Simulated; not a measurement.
Method: DFT PBE, scalar-relativistic, plane waves, PAW. All cells share a 420 eV cutoff and Γ-centred k meshes spaced about 0.3 Å⁻¹ or finer (0.25 for metals, 2π included). Collinear spin where magnetic atoms keep a moment.

These are static total energies at zero pressure.

Two forms of TiMoSe₃ were relaxed alike.

A. (ferromagnetic moments up to 0.2 μB)

```yaml
crystal:
  lattice:
    - [7.61670, 0.00000, 0.00000]
    - [-3.80835, 6.59626, 0.00000]
    - [0.00000, 0.00000, 3.20102]
  atoms:
    - { symbol: Ti, position: [0.66667, 0.33333, 0.00000] }
    - { symbol: Mo, position: [0.00000, 0.00000, 0.50000] }
    - { symbol: Se, position: [0.85062, 0.14938, 0.00000] }
    - { symbol: Se, position: [0.85062, 0.70125, 0.00000] }
    - { symbol: Se, position: [0.29875, 0.14938, 0.00000] }
```

B. (no moments)

```yaml
crystal:
  lattice:
    - [3.15127, 1.81939, 5.85683]
    - [-3.15127, 1.81939, 5.85683]
    - [0.00000, -3.63878, 5.85683]
  atoms:
    - { symbol: Ti, position: [0.32828, 0.32828, 0.32828] }
    - { symbol: Ti, position: [0.67172, 0.67172, 0.67172] }
    - { symbol: Mo, position: [0.82986, 0.82986, 0.82986] }
    - { symbol: Mo, position: [0.17014, 0.17014, 0.17014] }
    - { symbol: Se, position: [0.90259, 0.59111, 0.25456] }
    - { symbol: Se, position: [0.25456, 0.90259, 0.59111] }
    - { symbol: Se, position: [0.59111, 0.25456, 0.90259] }
    - { symbol: Se, position: [0.09741, 0.40889, 0.74544] }
    - { symbol: Se, position: [0.74544, 0.09741, 0.40889] }
    - { symbol: Se, position: [0.40889, 0.74544, 0.09741] }
```

Question: Which would you expect to be lower, and how large is the difference?

Answer: B is lower, by 0.52 eV/atom. A has space group P-6m2 (No. 187), 32.2 Å³/atom and no gap on its mesh; B has Ti and Mo ordered on corundum sites, space group R-3 (No. 148), 20.1 Å³/atom and no gap. Counting Se atoms around Mo and Ti (those within 1.25 times the shortest such distance or 1.15 times the sum of covalent radii), A has Ti 3, Mo 6 and B has Ti 6, Mo 6. Their magnetic states differ too. The denser one is the lower, and pressure would at first widen the difference. Both come from trial cells of a structure search, whose lowest cell (P-1, 20.4 Å³/atom) lies 23 meV/atom below the lower of the two.

Another magnetic order may lie lower. Trial moments fell under 0.15 μB along the way in R-3; another start might hold them. With atoms moved at random, B (by 23 meV/atom) fell into a lower structure. A had no clear such test and can be a saddle point. Some candidate types were left out of the draw beforehand, so a known form may be missing.

Wall-clock times, where recorded: PBE cell relaxation (4 runs, 5 to 10 atoms), 2.3 to 13 min each on 1 to 4 threads; PBE phonon run, 16 min on 3 threads. They ran on Intel Xeon at 2.7 GHz. Launch command of the longest: `dft run input.yaml --threads 3 --pin off --max-ram 7680MiB --backend cpu --events-out ev --progress --plain --runs-dir out`. This isn't a like-for-like benchmark. The hosts were shared with other jobs. The program was a development build.
